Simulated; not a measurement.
The elements of this relaxed trial crystal are hidden behind letters.

```
lattice vectors (Å)
   3.2543    0.0000    0.0000
  -1.6271    2.8183    0.0000
   0.0000    0.0000   16.0439
fractional positions
X 0.0000 0.0000 0.0000
Z 0.6667 0.3333 0.6713
Z 0.0000 0.0000 0.5000
Z 0.3333 0.6667 0.3287
Z 0.6667 0.3333 0.1572
Z 0.3333 0.6667 0.8428
Q 0.0000 0.0000 0.7571
Q 0.3333 0.6667 0.5857
Q 0.6667 0.3333 0.4143
Q 0.0000 0.0000 0.2429
Q 0.3333 0.6667 0.0683
Q 0.6667 0.3333 0.9317
```

Computed with DFT PBE, scalar-relativistic, plane waves, PAW. Settings of the last relaxation (12-atom cell): 420 eV, 12×12×4 k points, Gaussian smearing of 0.01 eV, no spin polarisation.

- Space group: P-3m1 (No. 164)
- Conventional cell: a = 3.254 Å, c = 16.044 Å
- Volume per atom: 12.26 Å³
- Density: 7.73 g/cm³
- Formation energy: +0.162 eV/atom
- Gap on the 12×12×4 mesh of the 12-atom cell: 0.27 eV

Energies are uncorrected and count from the elements' standard states at the same level.

Task: X is a p-block element of period 3, Z is a p-block element of period 5 and Q is a p-block element of period 2. Which elements are they?

Result: X = Al, Z = In, Q = N, so the formula is AlIn5N6. Density times volume gives a mean mass of 7.73 × 12.26/1.6605 = 57.1 u per atom, and this set has 57.1 u. Al has 6 N at 2.17 Å; In on a site of symmetry 3m is surrounded by 6 N at 2.33 Å; N on its first site has 6 In at 2.33 Å; 4 more sites not described. Other sets within the hints have nearly the same mass, so mass alone doesn't settle it; this one was computed.

Kohn–Sham gaps at this level usually fall short of measured ones. A structure relaxed within its symmetry needn't be a true minimum.

Wall-clock times with 12 atoms in the input, where recorded: PBE single point (2 runs), 5.8 to 25 s each; PBE cell relaxation (2 runs), 59 s to 2.2 min each. They ran on one thread of Arm Neoverse V1. Launch command: `dft run input.yaml --threads 1 --pin off --max-ram 2560MiB --backend cpu --events-out ev --progress --plain --runs-dir out`. Each time covers all that its run computed. The hosts were shared, so the times are rough. The program was a development build.
